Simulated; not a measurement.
# LuAu in the CsCl-type structure

Level of theory: DFT, PBE, scalar-relativistic, no spin polarisation; plane waves to 420 eV with PAW datasets, Γ-centred 10×10×10 mesh, 0.05 eV Gaussian smearing. The datasets are the program's generated set soft_2.

```
Lu Au
1.0
     3.53519    0.00000    0.00000
     0.00000    3.53519    0.00000
     0.00000    0.00000    3.53519
Lu Au
1 1
Direct
  0.00000 0.00000 0.00000
  0.50000 0.50000 0.50000
```

The start was a prototype's sites filled with these elements; the Crystallography Open Database holds the compound in this structure.

The run above is the reference. The same cell was run again with other input settings; several of them aren't fit for production, so the rows show the settings' effect and aren't properties of the material.

| keys changed | outcome | ΔE (meV/atom) | P (GPa) | gap on the mesh (eV) | cell moment (μB) | largest force component (eV/Å) | SCF iterations | rough core-seconds | new warnings |
| --- | --- | --- | --- | --- | --- | --- | --- | --- | --- |
| none (reference) | converged | 0.0 | 0.0 | metal | – | 0.000 | – | – | – |
| scf.n_extra_bands: 4; basis.ecutwfc: 420 → "200 eV" | converged | 8680.5 | 1.6 | metal | – | 0.000 | 9 | 2 | cutoff below recommended |
| hamiltonian.xc: "pbe" → "lda"; accuracy: "high"; scf.initial_density.chi_scale: 0.0 | converged | – | -8.1 | metal | – | 0.000 | 12 | 5 | – |
| scf.occupations.width: 0.05 → null; scf.occupations.method: "gaussian" → "tetrahedron"; hamiltonian.xc: "pbe" → "revpbe" | converged | – | 2.1 | metal | – | 0.000 | 7 | 4 | band table not solved further; tetrahedron derivatives may miss energy slope |
| basis.ecutwfc: 420 → "700 eV" | converged | -1.6 | 0.0 | metal | – | 0.000 | 7 | 8 | – |
| scf.eigensolver.kind: "davidson"; basis.precision: "f64" | converged | 0.0 | 0.0 | metal | – | 0.000 | 7 | 4 | – |

ΔE is the energy with the smearing extrapolated to zero. It is left out where the change alters the Hamiltonian or the spin treatment. The varied runs start from atomic densities (corrected by the program's trained start where that serves), with the default search for lower states unless a row changes it.

What happens with these changes: kpoints.mp_grid.shift: [0.5, 0.5, 0.5]; scf.eigensolver.kind: "davidson"; basis.precision: "f64"?

outcome converged, ΔE (meV/atom) 0.5, P (GPa) -0.3, gap on the mesh (eV) metal, largest force component (eV/Å) 0.000, SCF iterations 7, rough core-seconds 4.

What happens with these changes: hamiltonian.pseudopotentials: {"kind": "nc", "accuracy": "standard"}?

outcome converged, P (GPa) 53.6, gap on the mesh (eV) metal, largest force component (eV/Å) 0.000, SCF iterations 12, rough core-seconds 6, new warnings cutoff below recommended.

Other pseudopotential files need their own cutoff; where it is too low, pressure and moments show the cutoff and not the files.

2 further runs (cut off, refused for memory, with changed atoms or starts, or in doubt) are left out.

Of the reference: No spin–orbit coupling, a notable omission for heavy elements.

Hardware used for the timed runs behind this: 2 threads of Arm Neoverse V1. The hosts were shared, and the program was a development build.
